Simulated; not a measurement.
**Ga started on an Al site in spinel ZnAl2O4, 56 atoms, charge 0**

Theory: DFT, PBEsol, PAW, plane waves.

Command:

```sh
dft run in.yaml --threads 8 --pin off --max-ram 13300MiB --runs-dir r --events-out ev --progress --plain
```

The input less its lattice and atoms:

```yaml
crystal:
  symmetry: { detect: false }
kpoints:
  mp_grid: { grid: [1, 1, 1], shift: [0.25, 0.25, 0.25] }
hamiltonian:
  xc: pbesol
scf:
  occupations: { method: fermi_dirac, width: 0.01 }
relax:
  f_tol: 0.03
  max_steps: 80
  escape_saddle: false
  adjacent_minimum: "off"
output:
  forces: true
  eigenvalues: true
  populations: true
```

Start:

```
Zn Al O Ga
1.0
     8.09081    0.00000    0.00000
     0.00000    8.09081    0.00000
     0.00000    0.00000    8.09081
Zn Al O Ga
8 15 32 1
Direct
  0.86960 0.37526 0.37579
  0.37324 0.87524 0.37462
  0.37465 0.37223 0.87331
  0.12362 0.12716 0.12921
  0.87267 0.87548 0.87777
  0.62249 0.62793 0.12809
  0.62188 0.12462 0.62455
  0.12316 0.62082 0.62630
  0.50287 0.99648 0.99872
  0.75110 0.24501 0.99964
  0.75054 0.99965 0.25107
  0.00010 0.49886 0.99792
  0.24578 0.74973 0.00124
  0.99555 0.00199 0.49887
  0.25330 0.24871 0.49695
  0.24654 0.49894 0.25182
  0.50049 0.24850 0.25178
  0.75252 0.75037 0.50096
  0.25422 0.99970 0.74878
  0.75174 0.50406 0.75092
  0.99789 0.74738 0.25063
  0.99968 0.25143 0.75025
  0.49987 0.75204 0.74751
  0.51629 0.01389 0.23220
  0.73624 0.23325 0.23482
  0.51613 0.23561 0.00994
  0.74137 0.01520 0.01465
  0.01581 0.51398 0.23802
  0.23299 0.73088 0.23375
  0.01117 0.73689 0.01287
  0.23809 0.51990 0.01192
  0.01634 0.01346 0.73665
  0.23909 0.23773 0.73593
  0.01226 0.23703 0.51442
  0.23631 0.01651 0.51457
  0.26876 0.25794 0.26294
  0.48241 0.48448 0.26616
  0.48605 0.25993 0.48795
  0.26168 0.48393 0.47890
  0.51762 0.51457 0.73405
  0.73721 0.73338 0.73532
  0.51602 0.73367 0.51131
  0.73864 0.51067 0.51771
  0.76214 0.76572 0.26299
  0.98406 0.98907 0.26159
  0.98294 0.76212 0.48894
  0.76712 0.98349 0.48453
  0.76318 0.26334 0.76849
  0.99156 0.48758 0.76644
  0.98136 0.26631 0.98954
  0.76205 0.48014 0.98536
  0.26503 0.76166 0.76565
  0.48642 0.98578 0.76321
  0.48747 0.76302 0.98800
  0.26443 0.98751 0.98721
  0.49623 0.49819 0.50162
```

Steps:

```
 step  energy less the first (eV)  largest force component (eV/Å)
start                       0.000                           1.604
    1                      -0.508                           0.734
    2                      -0.765                           0.040
    3                      -0.765                           0.001
```

A structure on the way, about -0.76 eV from the start:

```
Zn Al O Ga
1.0
     8.09081    0.00000    0.00000
     0.00000    8.09081    0.00000
     0.00000    0.00000    8.09081
Zn Al O Ga
8 15 32 1
Direct
  0.87536 0.37341 0.37402
  0.37388 0.87494 0.37398
  0.37388 0.37334 0.87557
  0.12419 0.12367 0.12434
  0.87575 0.87522 0.87586
  0.62599 0.62549 0.12465
  0.62597 0.12400 0.62611
  0.12447 0.62546 0.62612
  0.49996 0.99942 0.00010
  0.74997 0.24938 0.00006
  0.74994 0.99943 0.25010
  0.99996 0.49937 0.00014
  0.24994 0.74939 0.00005
  0.99996 0.99943 0.50009
  0.24820 0.24764 0.49884
  0.24818 0.49823 0.24831
  0.49881 0.24774 0.24828
  0.75174 0.75121 0.50130
  0.24993 0.99944 0.75011
  0.75173 0.50067 0.75194
  0.99994 0.74947 0.25006
  0.99995 0.24948 0.75002
  0.50117 0.75128 0.75188
  0.51387 0.01245 0.23533
  0.73535 0.23539 0.23605
  0.51388 0.23471 0.01308
  0.73645 0.01353 0.01420
  0.01299 0.51329 0.23535
  0.23595 0.73476 0.23605
  0.01408 0.73588 0.01418
  0.23525 0.51330 0.01309
  0.01409 0.01356 0.73655
  0.23597 0.23542 0.73539
  0.01299 0.23474 0.51393
  0.23524 0.01247 0.51393
  0.26273 0.26216 0.26278
  0.48385 0.48331 0.25655
  0.48386 0.25591 0.48393
  0.25644 0.48330 0.48394
  0.51608 0.51555 0.74361
  0.73723 0.73671 0.73734
  0.51608 0.74293 0.51618
  0.74345 0.51555 0.51622
  0.76400 0.76346 0.26472
  0.98585 0.98534 0.26362
  0.98695 0.76414 0.48619
  0.76467 0.98639 0.48623
  0.76402 0.26408 0.76409
  0.98692 0.48556 0.76481
  0.98588 0.26299 0.98597
  0.76466 0.48555 0.98706
  0.26462 0.76346 0.76408
  0.48612 0.98639 0.76479
  0.48608 0.76414 0.98703
  0.26352 0.98534 0.98597
  0.49995 0.49952 0.50020
```

End:

```xyz
56
Lattice="8.0908 0.0000 0.0000 0.0000 8.0908 0.0000 0.0000 0.0000 8.0908" Properties=species:S:1:pos:R:3 pbc="T T T"
Zn    7.0831    3.0209    3.0260
Zn    3.0251    7.0789    3.0260
Zn    3.0251    3.0208    7.0841
Zn    1.0040    0.9998    1.0050
Zn    7.0862    7.0819    7.0870
Zn    5.0651    5.0609    1.0080
Zn    5.0651    1.0028    5.0661
Zn    1.0071    5.0609    5.0661
Al    4.0451    8.0863    0.0006
Al    6.0675    2.0185    0.0006
Al    6.0674    8.0862    2.0237
Al    8.0905    4.0408    0.0006
Al    2.0228    6.0632    0.0006
Al    8.0905    8.0862    4.0460
Al    2.0083    2.0040    4.0359
Al    2.0083    4.0307    2.0092
Al    4.0351    2.0041    2.0092
Al    6.0820    6.0776    4.0561
Al    2.0228    8.0863    6.0684
Al    6.0819    4.0509    6.0829
Al    8.0905    6.0632    2.0237
Al    8.0905    2.0185    6.0683
Al    4.0552    6.0777    6.0829
O     4.1572    0.1010    1.9043
O     5.9492    1.9047    1.9098
O     4.1572    1.8990    0.1062
O     5.9580    0.1097    0.1149
O     0.1052    4.1529    1.9042
O     1.9090    5.9449    1.9099
O     0.1140    5.9538    0.1149
O     1.9033    4.1529    0.1062
O     0.1140    0.1098    5.9589
O     1.9090    1.9047    5.9501
O     0.1052    1.8990    4.1580
O     1.9033    0.1009    4.1581
O     2.1250    2.1207    2.1259
O     3.9147    3.9104    2.0744
O     3.9147    2.0692    3.9156
O     2.0735    3.9104    3.9156
O     4.1755    4.1713    6.0178
O     5.9652    5.9610    5.9662
O     4.1755    6.0125    4.1765
O     6.0167    4.1713    4.1765
O     6.1813    6.1770    2.1420
O     7.9762    7.9719    2.1331
O     7.9850    6.1827    3.9340
O     6.1869    7.9807    3.9340
O     6.1813    2.1368    6.1821
O     7.9850    3.9288    6.1878
O     7.9762    2.1279    7.9771
O     6.1869    3.9288    7.9860
O     2.1411    6.1770    6.1822
O     3.9330    7.9808    6.1879
O     3.9330    6.1827    7.9860
O     2.1322    7.9719    7.9771
Ga    4.0451    4.0408    4.0461
```

Self-consistency was reached.

Time: 22 s of wall time on 8 threads of a Neoverse-V1 processor, on a host shared with other runs; peak host memory 1.1 GiB.

How much energy did the relaxation gain, and which atom moved most?

0.77 eV in 3 steps, from a start with small random displacements; atom 42 (O) moved 0.09 Å, the median atom 0.03 Å (drift of the whole cell removed).

The one k point has no symmetry partners, which can distort the end along one axis.
